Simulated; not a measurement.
# NiGe3O4: competing structures

These are results of DFT PBE, scalar-relativistic, plane waves, PAW, not measurements. Settings: cutoff 420 eV, Γ-centred meshes spaced at most about 0.3 Å⁻¹, and about 0.25 Å⁻¹ or finer for metals (2π included), Gaussian smearing. Cells run with spin keep no moment; the others have no spin polarisation.

The zero of energy is the elements' standard structures at the same level (O₂ as a molecule); no fitted shifts are applied.

Temperature and zero-point effects are left out. The comparison covers the computed candidates alone. The k mesh leaves some 4 meV/atom of noise in the energy of each metallic cell. Weakly bound directions are ill-defined at this level, which has no dispersion term (P4mm at 15.5 Å³/atom, I-4m2), and this can change margins and order among such cells. Kohn–Sham gaps at this level usually fall short of measured ones. In such compounds of Ni a zero gap at this level may well be an artefact, since no Hubbard U is applied. A magnetic state wasn't ruled out in cells without spin, among them P4mm at 15.5 Å³/atom.

Invented guesses were relaxed alike, and ends that match in structure were merged. ΔE counts from the first row. Coordination counts O atoms around Ge and Ni (those within 1.25 times the shortest such distance or 1.15 times the sum of covalent radii, 1.27 where that leaves under three; the shortest distance is added where it exceeds 1.18 times the sum of covalent radii; a slash parts the counts of unlike sites). The ends were matched against large subsets of the Crystallography Open Database and the Materials Project, so a missing match doesn't prove that a structure is unreported.

```json
{"#": "1", "reached from": "a cell proposed by chemical analogy", "type and space group": "P4mm (No. 99)", "atoms": "8", "Å³/atom": "15.5", "coordination": "Ni 4, Ge 4", "ΔE (meV/atom)": "0", "gap on mesh (eV)": "0.00", "in databases": "no match"}
{"#": "2", "reached from": "random cell", "type and space group": "I-4m2 (No. 119)", "atoms": "8", "Å³/atom": "22.5", "coordination": "Ni 12 from 3.8 Å, Ge 2/4", "ΔE (meV/atom)": "225", "gap on mesh (eV)": "0.59", "in databases": "no match"}
{"#": "3", "reached from": "random cell", "type and space group": "P4mm (No. 99)", "atoms": "8", "Å³/atom": "16.2", "coordination": "Ni 4 from 2.6 Å, Ge 4", "ΔE (meV/atom)": "232", "gap on mesh (eV)": "0.00", "in databases": "no match"}
```

The lowest: Space group P4mm (No. 99), tetragonal, a = 5.142 Å, c = 4.688 Å. Ni has 4 O at 1.86 Å; Ge on a site of symmetry 2mm has 4 O at 2.11 Å; Ge on a site of symmetry 4mm has 4 O at 2.11 Å; O has 1 Ni at 1.86 Å and 3 Ge at 2.11 Å. Its energy over the elements is −0.92 eV/atom. A negative formation energy is needed for stability but isn't enough: competing phases decide. An observed structure of this formula, if there is one, may be missing.

```cif
data_structure
_symmetry_space_group_name_H-M 'P 1'
_symmetry_Int_Tables_number 1
_cell_length_a 5.1425
_cell_length_b 5.1425
_cell_length_c 4.6879
_cell_angle_alpha 90.000
_cell_angle_beta 90.000
_cell_angle_gamma 90.000
_cell_volume 123.97
loop_
_atom_site_label
_atom_site_type_symbol
_atom_site_fract_x
_atom_site_fract_y
_atom_site_fract_z
_atom_site_occupancy
Ni1 Ni 0.00000 0.00000 0.07292 1
Ge1 Ge 0.50000 0.00000 0.78836 1
Ge2 Ge 0.50000 0.50000 0.25095 1
Ge3 Ge 0.00000 0.50000 0.78836 1
O1 O 0.25248 0.74752 0.01485 1
O2 O 0.74752 0.25248 0.01485 1
O3 O 0.74752 0.74752 0.01485 1
O4 O 0.25248 0.25248 0.01485 1
```

The second: Space group I-4m2 (No. 119), tetragonal, a = 6.092 Å, c = 9.686 Å. Ni is surrounded by 2 Ge at 2.21 Å; Ge on a site of symmetry 2mm has 2 O at 1.85 Å, 1 Ni at 2.21 Å and 1 Ge at 2.64 Å; Ge on a site of symmetry -4m2 is surrounded by 4 O at 1.81 Å and 2 Ge at 2.64 Å; around O lie 2 Ge at 1.81–1.85 Å. The shortest distance is 1.86 Å (Ni–O) in the first and 1.81 Å (Ge–O) in the second. The second holds Ge–Ge units of three or more atoms (shortest 2.64 Å); in the first the shortest Ge–Ge distance is 3.36 Å. Cells relaxed within their symmetry can be saddle points.

```yaml
crystal:
  lattice:
    - [-3.04597, 3.04597, 4.84304]
    - [3.04597, -3.04597, 4.84304]
    - [3.04597, 3.04597, -4.84304]
  atoms:
    - { symbol: Ni, position: [0.25000, 0.75000, 0.50000] }
    - { symbol: Ge, position: [0.02233, 0.52233, 0.50000] }
    - { symbol: Ge, position: [0.47767, 0.97767, 0.50000] }
    - { symbol: Ge, position: [0.75000, 0.25000, 0.50000] }
    - { symbol: O, position: [0.61693, 0.32472, 0.70778] }
    - { symbol: O, position: [0.61693, 0.90915, 0.29222] }
    - { symbol: O, position: [0.67528, 0.38307, 0.29222] }
    - { symbol: O, position: [0.09085, 0.38307, 0.70778] }
```

Some candidate types were left out of the draw beforehand, so a known form may be missing.
